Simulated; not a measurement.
Level of theory: DFT PBE, scalar-relativistic, plane waves, PAW. All cells share a 420 eV cutoff and Γ-centred k meshes spaced at most about 0.3 Å⁻¹ (2π included). No spin polarisation.

All energies are static (0 K, no zero-point motion).

Two forms of Mg3Te2O were relaxed alike.

A.

```yaml
crystal:
  lattice:
    - [7.26095, 0.00000, 0.00000]
    - [-3.63047, 6.28817, 0.00000]
    - [0.00000, 0.00000, 6.38749]
  atoms:
    - { symbol: Mg, position: [0.73678, 0.00000, 0.00000] }
    - { symbol: Mg, position: [0.00000, 0.73678, 0.00000] }
    - { symbol: Mg, position: [0.26322, 0.26322, 0.00000] }
    - { symbol: Te, position: [0.33333, 0.66667, 0.00000] }
    - { symbol: Te, position: [0.66667, 0.33333, 0.00000] }
    - { symbol: O, position: [0.00000, 0.00000, 0.00000] }
```

B.

```yaml
crystal:
  lattice:
    - [-2.10139, 6.55688, 2.66734]
    - [2.10139, -6.55688, 2.66734]
    - [2.10139, 6.55688, -2.66734]
  atoms:
    - { symbol: Mg, position: [0.31202, 0.18030, 0.13172] }
    - { symbol: Mg, position: [0.04858, 0.18030, 0.86828] }
    - { symbol: Mg, position: [0.85282, 0.35282, 0.50000] }
    - { symbol: Te, position: [0.66949, 0.00887, 0.66061] }
    - { symbol: Te, position: [0.34826, 0.00887, 0.33939] }
    - { symbol: O, position: [0.99883, 0.99883, 0.00000] }
```

Task: Which would you expect to be lower, and how large is the difference?

Result: B is lower, by 165 meV/atom. A has space group P-62m (No. 189), 48.6 Å³/atom and a gap of 1.54 eV on its mesh; B has space group Imm2 (No. 44), 24.5 Å³/atom and a gap of 0.51 eV. Counting O or Te atoms around Mg (for each partner element, those within 1.25 times its shortest distance or 1.15 times the sum of covalent radii, where it is the nearest in units of that sum or under 1.3), A has Mg 3 and B has Mg 4. In A, Mg has 1 O at 1.91 Å and 2 Te at 2.71 Å; Te has 3 Mg at 2.71 Å; O is surrounded by 3 Mg at 1.91 Å. In B, around Mg on a site of symmetry m lie 1 O at 1.98 Å and 3 Te at 2.76–2.87 Å; Te has 4 Mg at 2.76–2.87 Å; O is surrounded by 2 Mg at 1.98 Å and 2 Mg at 2.24 Å; 1 more site not described. Both come from invented guesses. The lowest form computed isn't among them: it has space group Cmcm (No. 63), 22.9 Å³/atom and lies 136 meV/atom below the best shown.

Weakly bound directions are ill-defined at this level, which has no dispersion term (P-62m), and this can change margins and order among such cells. These runs have no spin–orbit coupling, which can matter for Te. Kohn–Sham gaps at this level usually fall short of measured ones. The missing spin–orbit coupling can work the other way here. Cells relaxed within their symmetry can be saddle points. Some structure types and database cells were kept out of the candidates from the start, so a known form may be missing.
